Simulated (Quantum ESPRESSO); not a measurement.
# CrN (P4_2/mmc) in Quantum ESPRESSO: a series of runs

Runs on CrN. Level: PBE+U. Tasks: single point.

Everything below comes from runs of Quantum ESPRESSO 7.5. Logs are shortened: lines on timing, memory, paths and dates and some standing lists are left out, and cuts for length are marked.

### 1 The crystal as given

It takes space group P4_2/mmc (No. 131, tetragonal). The conventional cell has a = 3.494 Å, b = 3.494 Å, c = 4.350 Å, α = 90.00°, β = 90.00°, γ = 90.00°. Cr (site symmetry mmm) is surrounded by 4 N at 2.06 Å. Around N (site symmetry -4m2) lie 4 Cr at 2.06 Å and 2 N at 2.18 Å.

The cell comes from a database or a generator and needn't be the stable form of this composition.

### 2 Single point, PBE+U, collinear spin, antiferromagnetic start

File pw.in:

```
&CONTROL
  calculation = 'scf'
  prefix = 'pwscf'
  outdir = './tmp'
  pseudo_dir = './pseudo'
  tprnfor = .true.
  tstress = .true.
  disk_io = 'nowf'
/
&SYSTEM
  ibrav = 0
  nat = 4
  ntyp = 3
  ecutwfc = 45
  ecutrho = 360
  nbnd = 30
  occupations = 'smearing'
  smearing = 'gaussian'
  degauss = 0.00367493
  nspin = 2
  starting_magnetization(1) = 0.2143
  starting_magnetization(2) = -0.2143
  starting_magnetization(3) = 0
/
&ELECTRONS
  conv_thr = 1.6d-07
  electron_maxstep = 100
  mixing_beta = 0.7
  mixing_ndim = 20
/
ATOMIC_SPECIES
Cr1   51.9961 cr_pbe_v1.5.uspp.F.UPF
Cr2   51.9961 cr_pbe_v1.5.uspp.F.UPF
N     14.0070 n_pbe_v1.2.uspp.F.UPF
CELL_PARAMETERS angstrom
   3.4943478200    0.0000000000    0.0000000000
   0.0000000000    3.4943478200    0.0000000000
   0.0000000000    0.0000000000    4.3504712300
ATOMIC_POSITIONS crystal
Cr1    0.0000000000    0.5000000000    0.0000000000
Cr2    0.5000000000    0.0000000000    0.5000000000
N      0.0000000000    0.0000000000    0.2500000000
N      0.0000000000    0.0000000000    0.7500000000
K_POINTS automatic
4 4 3 0 0 0
HUBBARD {ortho-atomic}
U Cr1-3d 3.0
U Cr2-3d 3.0
```

Potentials or basis: GBRV 1.5 PBE.

Launch:

```sh
$ OMP_NUM_THREADS=1 mpirun -n 2 pw.x -nk 2 -in pw.in > pw.out
```

pw.out:

```text
This program is part of the open-source Quantum ESPRESSO suite
     for quantum simulation of materials; please cite
         "P. Giannozzi et al., J. Phys.:Condens. Matter 21 395502 (2009);
         "P. Giannozzi et al., J. Phys.:Condens. Matter 29 465901 (2017);
         "P. Giannozzi et al., J. Chem. Phys. 152 154105 (2020);
     in publications or presentations arising from this work. More details at

     Message from routine setup:
     using ibrav=0 with symmetry is DISCOURAGED, use correct ibrav instead

     K-points division:     npool     =       2
     Subspace diagonalization in iterative solution of the eigenvalue problem:
     a serial algorithm will be used

     G-vector sticks info
     --------------------
     sticks:   dense  smooth     PW     G-vecs:    dense   smooth      PW
     Sum        1245     621    185                41293    14599    2483

     Using Slab Decomposition

     bravais-lattice index     =            0
     lattice parameter (alat)  =       6.6034  a.u.
     unit-cell volume          =     358.4802 (a.u.)^3
     number of atoms/cell      =            4
     number of atomic types    =            3
     number of electrons       =        38.00
     number of Kohn-Sham states=           30
     kinetic-energy cutoff     =      45.0000  Ry
     charge density cutoff     =     360.0000  Ry
     scf convergence threshold =      1.6E-07
     mixing beta               =       0.7000
     number of iterations used =           20  plain     mixing
     Exchange-correlation= SLA  PW   PBE  PBE
                           (   1   4   3   4   0   0   0)
     Hubbard projectors: ortho-atomic
     Hubbard parameters of DFT+U (Dudarev formulation) in eV:
     U(Cr1-3d) =  3.0000
     U(Cr2-3d) =  3.0000

     Internal variables: lda_plus_u =T, lda_plus_u_kind = 0

     Internal variables: orbital_resolved =F, hub_pot_fix =F, apply_U = F

     celldm(1)=   6.603360  celldm(2)=   0.000000  celldm(3)=   0.000000
     celldm(4)=   0.000000  celldm(5)=   0.000000  celldm(6)=   0.000000

     crystal axes: (cart. coord. in units of alat)
               a(1) = (   1.000000   0.000000   0.000000 )
               a(2) = (   0.000000   1.000000   0.000000 )
               a(3) = (   0.000000   0.000000   1.245002 )

     reciprocal axes: (cart. coord. in units 2 pi/alat)
               b(1) = (  1.000000  0.000000  0.000000 )
               b(2) = (  0.000000  1.000000  0.000000 )
               b(3) = (  0.000000  0.000000  0.803211 )

     PseudoPot. # 1 for Cr read from file:
     cr_pbe_v1.5.uspp.F.UPF
     Pseudo is Ultrasoft + core correction, Zval = 14.0
     Generated by new atomic code, or converted to UPF format
     Using radial grid of  857 points,  6 beta functions with:
                l(1) =   0
                l(2) =   0
                l(3) =   1
                l(4) =   1
                l(5) =   2
                l(6) =   2
     Q(r) pseudized with  8 coefficients,  rinner =    0.950   0.950   0.950
                                                       0.950   0.950

     PseudoPot. # 2 for Cr read from file:
     cr_pbe_v1.5.uspp.F.UPF
     Pseudo is Ultrasoft + core correction, Zval = 14.0
     Generated by new atomic code, or converted to UPF format
     Using radial grid of  857 points,  6 beta functions with:
                l(1) =   0
                l(2) =   0
                l(3) =   1
                l(4) =   1
                l(5) =   2
                l(6) =   2
     Q(r) pseudized with  8 coefficients,  rinner =    0.950   0.950   0.950
                                                       0.950   0.950

     PseudoPot. # 3 for N  read from file:
     n_pbe_v1.2.uspp.F.UPF
     Pseudo is Ultrasoft + core correction, Zval =  5.0
     Generated by new atomic code, or converted to UPF format
     Using radial grid of  729 points,  4 beta functions with:
                l(1) =   0
                l(2) =   0
                l(3) =   1
                l(4) =   1
     Q(r) pseudized with  8 coefficients,  rinner =    0.900   0.900   0.900

     atomic species   valence    mass     pseudopotential
     Cr1              14.00    51.99610     Cr( 1.00)
     Cr2              14.00    51.99610     Cr( 1.00)
     N                 5.00    14.00700     N ( 1.00)

     Starting magnetic structure
     atomic species   magnetization
     Cr1             0.214
     Cr2            -0.214
     N               0.000

      8 Sym. Ops., with inversion, found

   Cartesian axes

     site n.     atom                  positions (alat units)
         1        Cr1    tau(   1) = (   0.0000000   0.5000000   0.0000000  )
         2        Cr2    tau(   2) = (   0.5000000   0.0000000   0.6225012  )
         3        N      tau(   3) = (   0.0000000   0.0000000   0.3112506  )
[... 49 lines left out ...]
       1.000  0.000  0.000  0.000  0.000
       0.000  1.000  0.000  0.000  0.000
       0.000  0.000  1.000  0.000  0.000
       0.000  0.000  0.000  1.000  0.000
       0.000  0.000  0.000  0.000  1.000
     occupation matrix ns (before diag.):
       0.680  0.000  0.000  0.000  0.000
       0.000  0.680  0.000  0.000  0.000
[... 39 lines left out ...]
     eigenvectors (columns):
       1.000  0.000  0.000  0.000  0.000
       0.000  1.000  0.000  0.000  0.000
       0.000  0.000  1.000  0.000  0.000
       0.000  0.000  0.000  1.000  0.000
       0.000  0.000  0.000  0.000  1.000
     occupation matrix ns (before diag.):
       0.680  0.000  0.000  0.000  0.000
       0.000  0.680  0.000  0.000  0.000
       0.000  0.000  0.680  0.000  0.000
       0.000  0.000  0.000  0.680  0.000
       0.000  0.000  0.000  0.000  0.680

     Number of occupied Hubbard levels =    6.8000

     Atomic wfc used for Hubbard projectors are orthogonalized

     Starting wfcs are   28 randomized atomic wfcs +    2 random wfcs

     Self-consistent Calculation

     iteration #  1     ecut=    45.00 Ry     beta= 0.70
     Davidson diagonalization with overlap
     ethr =  1.00E-02,  avg # of iterations =  5.1

     =================== HUBBARD OCCUPATIONS ===================
     ------------------------ ATOM    1 ------------------------
     Tr[ns(  1)] (up, down, total) =   2.28812  0.40203  2.69015
     Atomic magnetic moment for atom   1 =   1.88608
     SPIN  1
     eigenvalues:
       0.231  0.401  0.527  0.560  0.569
     eigenvectors (columns):
      -0.000 -0.049 -0.999  0.000  0.000
      -0.000  0.000 -0.000 -1.000  0.000
      -1.000 -0.000  0.000  0.000  0.000
       0.000 -0.999  0.049 -0.000 -0.000
[... 210 lines left out ...]
     iteration # 14     ecut=    45.00 Ry     beta= 0.70
     Davidson diagonalization with overlap
     ethr =  6.55E-10,  avg # of iterations =  1.6

     negative rho (up, down):  4.694E-03 4.694E-03

     Magnetic moment per site  (integrated on atomic sphere of radius R)
     atom   1 (R=0.243)  charge= 11.1608  magn=  2.8284
     atom   2 (R=0.243)  charge= 11.1607  magn= -2.8283
     atom   3 (R=0.243)  charge=  4.3506  magn= -0.0000
     atom   4 (R=0.243)  charge=  4.3506  magn= -0.0000

     End of self-consistent calculation

     =================== HUBBARD OCCUPATIONS ===================
     ------------------------ ATOM    1 ------------------------
     Tr[ns(  1)] (up, down, total) =   3.96422  0.43248  4.39670
     Atomic magnetic moment for atom   1 =   3.53174
     SPIN  1
     eigenvalues:
       0.350  0.781  0.916  0.955  0.962
     eigenvectors (columns):
      -0.000  0.267 -0.000  0.964 -0.000
      -0.000 -0.000 -0.000  0.000  1.000
      -1.000  0.000  0.000 -0.000 -0.000
       0.000  0.964  0.000 -0.267  0.000
       0.000  0.000  1.000  0.000  0.000
     occupation matrix ns (before diag.):
       0.943 -0.000 -0.000 -0.045  0.000
      -0.000  0.962 -0.000  0.000  0.000
[... 39 lines left out ...]
     eigenvectors (columns):
       0.000 -0.267 -0.000 -0.964 -0.000
       1.000  0.000  0.000  0.000 -0.000
       0.000 -0.000 -0.000 -0.000  1.000
      -0.000  0.964 -0.000 -0.267  0.000
      -0.000  0.000  1.000 -0.000  0.000
     occupation matrix ns (before diag.):
       0.943 -0.000 -0.000  0.045  0.000
      -0.000  0.350 -0.000  0.000  0.000
      -0.000 -0.000  0.962  0.000  0.000
       0.045  0.000  0.000  0.794 -0.000
       0.000  0.000  0.000 -0.000  0.916

     Number of occupied Hubbard levels =    8.7932

 ------ SPIN UP ------------

          k = 0.0000 0.0000 0.0000 (  1805 PWs)   bands (ev):

   -62.5791 -59.0392 -33.9543 -33.9254 -33.9157 -30.8685 -30.5274 -29.9248
    -5.8710  -1.8319   2.9353   6.2266   6.2787   6.7141   7.0774   7.1389
     7.9866   8.0197   8.8565  11.8842  13.0815  13.7075  13.9922  14.0847
    15.4100  15.7844  16.3735  16.6556  20.4507  20.9277
[... 80 lines left out ...]
   -62.5787 -59.0384 -33.9537 -33.9246 -33.9232 -30.8879 -30.5256 -29.9238
    -5.6191  -1.9394   3.2108   5.3526   6.3085   6.3218   7.0662   7.8263
     7.8692   8.4843   9.1653  11.8359  12.7107  13.8173  13.8376  14.4079
    15.0523  15.5199  15.8442  18.0190  18.0966  19.7538

          k = 0.2500 0.0000-0.2677 (  1821 PWs)   bands (ev):

   -62.5786 -59.0385 -33.9536 -33.9253 -33.9232 -30.8876 -30.5265 -29.9237
    -5.0232  -3.3146   5.1916   5.6296   5.7845   6.1842   7.7011   7.8514
     8.0091   8.6406   9.1460  10.8345  11.7409  13.2272  13.7530  14.3604
    14.3749  15.0971  15.9054  16.9445  19.2749  20.4704
[... 24 lines left out ...]
   -62.5776 -59.0373 -33.9676 -33.9297 -33.9231 -30.9059 -30.5237 -29.9310
    -4.5642  -3.1841   4.8379   5.5405   5.8876   6.0530   6.8935   8.2001
     8.5974   8.7391   9.2243  10.4036  12.0053  12.5360  13.3688  13.8256
    14.7703  15.2316  15.3033  17.5409  18.2588  20.3775

 ------ SPIN DOWN ----------

          k = 0.0000 0.0000 0.0000 (  1805 PWs)   bands (ev):

   -62.5787 -59.0396 -33.9540 -33.9251 -33.9153 -30.8690 -30.5278 -29.9252
    -5.8710  -1.8319   2.9353   6.2267   6.2787   6.7143   7.0774   7.1389
     7.9868   8.0199   8.8567  11.8843  13.0814  13.7074  13.9920  14.0843
    15.4099  15.7842  16.3733  16.6556  20.4507  20.9277
[... 80 lines left out ...]
   -62.5782 -59.0391 -33.9685 -33.9234 -33.9144 -30.8684 -30.5272 -29.9337
    -5.5750  -1.9712   3.4239   5.2693   6.2517   6.5928   6.8618   6.9550
     8.3132   8.4764   9.1024  11.8561  12.9219  13.7419  13.7510  13.8114
    14.9189  16.0444  16.3365  18.3455  18.8629  19.0833

          k = 0.2500 0.0000-0.2677 (  1821 PWs)   bands (ev):

   -62.5781 -59.0391 -33.9686 -33.9241 -33.9144 -30.8684 -30.5281 -29.9336
    -4.9718  -3.3263   5.3263   5.7886   5.8069   6.6510   6.9887   7.0459
     8.2126   8.6114   9.1361  10.5754  11.8131  13.3607  13.8237  14.3379
    14.6901  15.6508  15.8653  17.0262  19.1216  21.5545
[... 24 lines left out ...]
   -62.5770 -59.0379 -33.9824 -33.9219 -33.9210 -30.8867 -30.5253 -29.9408
    -4.5136  -3.1796   4.9301   5.0951   6.1894   6.7156   7.5111   7.5162
     7.7642   8.0757   9.1282   9.9069  12.6579  13.1187  13.9745  14.2427
    14.8363  14.9790  15.1733  16.7303  18.7776  20.8300

     the Fermi energy is     9.8070 ev

!    total energy              =    -390.91932573 Ry
     estimated scf accuracy    <       0.00000002 Ry
     smearing contrib. (-TS)   =      -0.00008828 Ry
     internal energy E=F+TS    =    -390.91923745 Ry

     The total energy is F=E-TS. E is the sum of the following terms:
     one-electron contribution =    -201.03405352 Ry
     hartree contribution      =     115.08462133 Ry
     xc contribution           =     -55.70117285 Ry
     ewald contribution        =    -249.47179599 Ry
     Hubbard energy            =       0.20316357 Ry

     total magnetization       =     0.00 Bohr mag/cell
     absolute magnetization    =     7.37 Bohr mag/cell

     convergence has been achieved in  14 iterations

     negative rho (up, down):  4.694E-03 4.694E-03

     Forces acting on atoms (cartesian axes, Ry/au):

     atom    1 type  1   force =     0.00000000    0.00000000    0.00000000
     atom    2 type  2   force =     0.00000000    0.00000000    0.00000000
     atom    3 type  3   force =     0.00000000    0.00000000    0.00000786
     atom    4 type  3   force =     0.00000000    0.00000000   -0.00000786

     Total force =     0.000011     Total SCF correction =     0.000166
     SCF correction compared to forces is large: reduce conv_thr to get better values

     Computing stress (Cartesian axis) and pressure

     negative rho (up, down):  4.694E-03 4.694E-03
          total   stress  (Ry/bohr**3)                   (kbar)     P=      -60.67
  -0.00043334   0.00000000   0.00000000          -63.75        0.00        0.00
   0.00000000  -0.00043399   0.00000000            0.00      -63.84        0.00
   0.00000000   0.00000000  -0.00037003            0.00        0.00      -54.43

=------------------------------------------------------------------------------=
   JOB DONE.
=------------------------------------------------------------------------------=
```

Run time: 29 s. Hardware: 2 MPI ranks of Arm Neoverse V2, shared host; peak memory 0.34 GiB.

Results:

| Quantity | Value |
| --- | --- |
| Free energy | -5318.7284 eV |
| Pressure | -6.1 GPa |
| Band gap on the k mesh | none (metal or under the smearing width) |
| Net moment | 0.00 μB per cell |
| Absolute moment | 7.37 μB per cell |
| Site moments | Cr +2.83, -2.83; N -0.00 μB |
| Valence electrons inside the program's atomic spheres | Cr 11.16; N 4.35 |

Eigenvalues of the final occupation matrices:
```csv
site,spin,trace,eigenvalues
Cr1 1 3d,1,3.96,0.35 0.78 0.92 0.96 0.96
Cr1 1 3d,2,0.43,0.02 0.04 0.04 0.10 0.23
Cr2 2 3d,1,0.43,0.02 0.04 0.04 0.10 0.23
Cr2 2 3d,2,3.96,0.35 0.78 0.92 0.96 0.96
```

Caveat: the k mesh is coarse (spacing up to 0.48 Å⁻¹), so the values aren't converged.

### 3 Single point, PBE+U, collinear spin, antiferromagnetic start

Edit pw.in of step 2 so:

```diff
@@ -6,3 +6,2 @@
   tprnfor = .true.
-  tstress = .true.
   disk_io = 'nowf'
@@ -23,5 +22,26 @@
   starting_magnetization(3) = 0
+  nosym = .true.
+  starting_ns_eigenvalue(1,1,1) = 0
+  starting_ns_eigenvalue(2,1,1) = 0
+  starting_ns_eigenvalue(3,1,1) = 1
+  starting_ns_eigenvalue(4,1,1) = 1
+  starting_ns_eigenvalue(5,1,1) = 1
+  starting_ns_eigenvalue(1,2,1) = 0
+  starting_ns_eigenvalue(2,2,1) = 0
+  starting_ns_eigenvalue(3,2,1) = 0
+  starting_ns_eigenvalue(4,2,1) = 0
+  starting_ns_eigenvalue(5,2,1) = 0
+  starting_ns_eigenvalue(1,1,2) = 0
+  starting_ns_eigenvalue(2,1,2) = 0
+  starting_ns_eigenvalue(3,1,2) = 0
+  starting_ns_eigenvalue(4,1,2) = 0
+  starting_ns_eigenvalue(5,1,2) = 0
+  starting_ns_eigenvalue(1,2,2) = 0
+  starting_ns_eigenvalue(2,2,2) = 0
+  starting_ns_eigenvalue(3,2,2) = 1
+  starting_ns_eigenvalue(4,2,2) = 1
+  starting_ns_eigenvalue(5,2,2) = 1
 /
 &ELECTRONS
-  conv_thr = 1.6d-07
+  conv_thr = 1d-06
   electron_maxstep = 100
@@ -29,2 +49,3 @@
   mixing_ndim = 20
+  mixing_fixed_ns = 8
 /
```

Potentials or basis: GBRV 1.5 PBE.

Launch:

```sh
$ OMP_NUM_THREADS=1 mpirun -n 2 pw.x -nk 2 -in pw.in > pw.out
```

Wall time 1.9 min (2 MPI ranks of Arm Neoverse V2, shared host); peak memory 0.38 GiB.

The run converged. Its results:

```yaml
Free_energy: -5318.7284 eV
Band_gap_on_the_k_mesh: none (metal or under the smearing width)
Net_moment: 0.00 μB per cell
Absolute_moment: 7.37 μB per cell
Site_moments: Cr +2.83, -2.83; N +0.00 μB
Valence_electrons_inside_the_program's_atomic_spheres: Cr 11.16; N 4.35
```

Levels at points of the mesh, in eV from the Fermi level:
Spin up:
```
             k point  band 16  band 17  band 18  band 19  band 20  band 21  band 22  band 23
  (0.00, 0.00, 0.00)    -2.67    -1.82    -1.79    -0.95     2.08     3.27     3.90     4.19
 (0.00, -0.50, 0.00)    -2.08    -2.01    -1.97     0.09     0.65     3.55     3.65     4.37
 (-0.50, 0.00, 0.00)    -2.16    -1.69    -0.01     0.01     1.33     2.07     3.48     4.24
(-0.50, -0.50, 0.00)    -1.37    -1.31    -0.69    -0.68     0.15     0.92     3.51     3.54
```
Spin down:
```csv
k point,band 17,band 18,band 19,band 20,band 21,band 22
"(0.00, 0.00, 0.00)",-1.82,-1.79,-0.95,2.08,3.27,3.90
"(0.00, -0.50, 0.00)",-1.69,-0.01,0.01,1.33,2.07,3.48
"(-0.50, 0.00, 0.00)",-2.01,-1.97,0.09,0.65,3.55,3.65
"(-0.50, -0.50, 0.00)",-1.31,-0.69,-0.68,0.15,0.92,3.51
```

Eigenvalues of the final occupation matrices:
| site | spin | trace | eigenvalues |
| --- | --- | --- | --- |
| Cr1 1 3d | 1 | 3.96 | 0.35 0.78 0.92 0.96 0.96 |
| Cr1 1 3d | 2 | 0.43 | 0.02 0.04 0.04 0.10 0.23 |
| Cr2 2 3d | 1 | 0.43 | 0.02 0.04 0.04 0.10 0.23 |
| Cr2 2 3d | 2 | 3.96 | 0.35 0.78 0.92 0.96 0.96 |

Caveat: the k mesh is coarse (spacing up to 0.48 Å⁻¹), so the values aren't converged. The state reached can hang on the start; a lower one may exist.

(Part 1 of 2 ends here.)
